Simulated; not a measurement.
Computed with DFT PBE, scalar-relativistic, plane waves, PAW, and for the lanthanide a 4f-in-core norm-conserving potential. Cutoff 660 eV, Γ-centred meshes of about 0.25 Å⁻¹ or finer for metals and 0.3 Å⁻¹ for insulators (2π included), Gaussian smearing. No spin polarisation.

Temperature and zero-point effects are left out.

Compare these two cells of NdTl2P3, each relaxed at this level.

A.

```cif
data_structure
_symmetry_space_group_name_H-M 'P4mm'
_symmetry_Int_Tables_number 99
_cell_length_a 4.1424
_cell_length_b 4.1424
_cell_length_c 8.3154
_cell_angle_alpha 90.000
_cell_angle_beta 90.000
_cell_angle_gamma 90.000
_cell_volume 142.69
loop_
_atom_site_label
_atom_site_type_symbol
_atom_site_symmetry_multiplicity
_atom_site_Wyckoff_symbol
_atom_site_fract_x
_atom_site_fract_y
_atom_site_fract_z
_atom_site_occupancy
Nd1 Nd 1 a 0.00000 0.00000 0.86845 1
Tl1 Tl 2 c 0.50000 0.00000 0.25730 1
P1 P 1 b 0.50000 0.50000 0.94539 1
P2 P 2 c 0.50000 0.00000 0.60955 1
```

B.

```cif
data_structure
_symmetry_space_group_name_H-M 'Cmm2'
_symmetry_Int_Tables_number 35
_cell_length_a 5.9417
_cell_length_b 5.9951
_cell_length_c 7.9619
_cell_angle_alpha 90.000
_cell_angle_beta 90.000
_cell_angle_gamma 90.000
_cell_volume 283.61
loop_
_atom_site_label
_atom_site_type_symbol
_atom_site_symmetry_multiplicity
_atom_site_Wyckoff_symbol
_atom_site_fract_x
_atom_site_fract_y
_atom_site_fract_z
_atom_site_occupancy
Nd1 Nd 2 a 0.00000 0.00000 0.44331 1
Tl1 Tl 4 d 0.75068 0.00000 0.03410 1
P1 P 4 c 0.25000 0.75000 0.70759 1
P2 P 2 b 0.50000 0.00000 0.37399 1
```

Question: Which form is favoured at zero pressure, and by what margin per atom?

Answer: A is lower, by 9 meV/atom. A has space group P4mm (No. 99), 23.8 Å³/atom and no gap on its mesh; B has space group Cmm2 (No. 35), 23.6 Å³/atom and no gap. Counting P atoms around Nd and Tl (those within 1.25 times the shortest such distance or 1.15 times the sum of covalent radii, 1.27 where that leaves under three; a plus sign parts nearer from farther groups; the shortest distance is added where it exceeds 1.18 times the sum of covalent radii), A has Nd 8, Tl 1+2 and B has Nd 8, Tl 3 from 3.0 Å. In A, Nd has 8 P at 2.99–3.00 Å; Tl has 4 Tl at 2.93 Å, 1 P at 2.93 Å and 2 P at 3.32 Å; around P on a site of symmetry 4mm lie 4 Nd at 3.00 Å, 4 Tl at 3.32 Å and 4 P at 3.48 Å; 1 more site not described. In B, around Nd lie 8 P at 2.98–3.05 Å and 2 Tl at 3.58 Å; Tl is surrounded by 4 Tl at 2.96–3.00 Å, 3 P at 3.00–3.09 Å and 1 Nd at 3.58 Å; around P on a site of symmetry 2 lie 4 P at 2.97–3.00 Å, 2 Nd at 2.98 Å, 2 Tl at 3.00 Å and 2 P at 3.39 Å; 1 more site not described. Both come from trial cells of a structure search, whose lowest cell (P-4m2, 23.5 Å³/atom) lies 129 meV/atom below the lower of the two.

For metals, differences of a few meV/atom aren't resolved. Spin–orbit coupling, which can matter for Tl, is left out. Cells relaxed within their symmetry can be saddle points. Some types were kept out of the candidates beforehand, so the set may lack a known form.

The lanthanide is trivalent by construction, without f bands, f moments or other valences.

Time and hardware: 3 of the runs behind this (PBE cell relaxation; inputs of 6 atoms) took 4.3 to 4.8 min of wall time each, on one thread of Arm Neoverse V2. Launch command: `dft run input.yaml --threads 1 --pin off --max-ram 2816MiB --backend cpu --events-out ev --progress --plain --runs-dir out`. The hosts were shared, so the times are rough. The program was a development build.
